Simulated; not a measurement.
**Br started on a P site in chalcopyrite CdSiP2, 64 atoms, charge +2**

All numbers come from an electronic-structure code (PAW, plane waves, no spin–orbit coupling) at the single k point (¼, ¼, ¼) without its symmetry partners. The atoms were relaxed with PBEsol in a fixed cell; other functionals are single points on those atoms unless said otherwise. The valence top and gap of the host come from its small cell on a dense mesh, with the band extrema sought between the mesh points, lined up by the mean potential, PBEsol gap 1.24 eV, HSE06 gap 2.00 eV. The charge correction uses an assumed dielectric constant of 10.

Cell: a = 11.289 Å, b = 11.289 Å, c = 10.501 Å, α = 90.00°, β = 90.00°, γ = 90.00°.

Nearest atoms after relaxation, from the placed atom (for vacancies from the middle of the vacant sites): Si at 2.49 Å, Si at 2.63 Å, Cd at 2.96 Å, Cd at 2.96 Å, P at 3.59 Å.

Chemical potentials μ are those of reference phases of the elements at zero temperature by the same functional (the usual solids, diamond for C, grey Sn, and the molecules H2, N2, O2, F2, Cl2, Br2 and S8).

| functional | E(defect) − E(host) − Σ nμ + q·E_VBM (eV) | monopole (eV) | alignment (eV) | formation energy at E_F = VBM (eV) | moment (μB) | wall time, shared host |
| --- | --- | --- | --- | --- | --- | --- |
| PBEsol | -0.78 | 0.74 | -0.15 | -0.19 | 0 (no spin) | 5.6 s on NVIDIA GB200 (relaxation) |
| HSE06 | -1.18 | 0.74 | -0.13 | -0.57 | 0 (no spin) | 19 s on NVIDIA GB200 |

HSE06 one-electron levels near the gap (the ten most localised at most), from the host's valence top, not corrected for the charge's images:

```
level (eV)  spin  filling  atoms sharing it  element of the atom with most weight
     -0.26  both     2.00              36.9                                spread
     -0.22  both     2.00              31.7                                spread
     -0.12  both     2.00              37.6                                spread
      2.07  both     0.00              14.0                                    Si
```

All elements are taken at their own reference at once; growth conditions shift these energies, within the limits that competing phases set.

One k point and a cell of this size can leave errors of several tenths of an eV in such numbers.
